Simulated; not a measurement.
## Structures of CsTi: which is lowest?

Plane-wave DFT with scalar-relativistic PAW potentials, cutoff 420 eV, Γ-centred meshes chosen by cell and gap, Gaussian smearing with energies taken to zero width. Every cell was relaxed (cell and atoms) in a run of its own, within the symmetry of its start. Functional: PBE.

Relaxed structures (starts from databases or built by putting these elements on another compound's sites):
A. P6_3/mmc, 4 atoms in the computed cell, a = 5.434 Å, c = 6.882 Å; sites (symmetry × multiplicity) Cs -3m. × 2, Ti -6m2 × 2; start: built
B. P6/mmm, 6 atoms in the computed cell, a = 7.229 Å, c = 5.896 Å; sites (symmetry × multiplicity) Cs mmm × 3, Ti -6m2 × 2 + 6/mmm × 1; start: built
C. Pm-3m, 2 atoms in the computed cell, a = 4.169 Å; sites (symmetry × multiplicity) Cs m-3m × 1, Ti m-3m × 1; start: built

Question: Rank them by energy. Could pressure change the order?

Answer:
```tsv
structure	group	E − E(lowest) (meV/atom)	V (Å³/atom)	gap on mesh (eV)
C	Pm-3m	0.0	36.22	0.00
B	P6/mmm	456	44.47	0.00
A	P6_3/mmc	459	44.00	0.00
```

C is lowest, 456 meV/atom under B. The lowest is also the densest of these, so pressure wouldn't bring one of the others in at first order. Other structures may lie lower than all of these, and vibrations aren't counted.

Spin-orbit coupling is left out, which matters for the bands of heavy elements.

Timing: 3 timed runs behind this (PBE cell relaxation; inputs of 2 to 6 atoms) needed 17 to 96 s of wall time each, on one thread of Arm Neoverse V2. Launch command: `dft run input.yaml --threads 1 --pin off --max-ram 2560MiB --backend cpu --events-out ev --progress --plain --runs-dir out`. The hosts were shared, and the program was a development build.
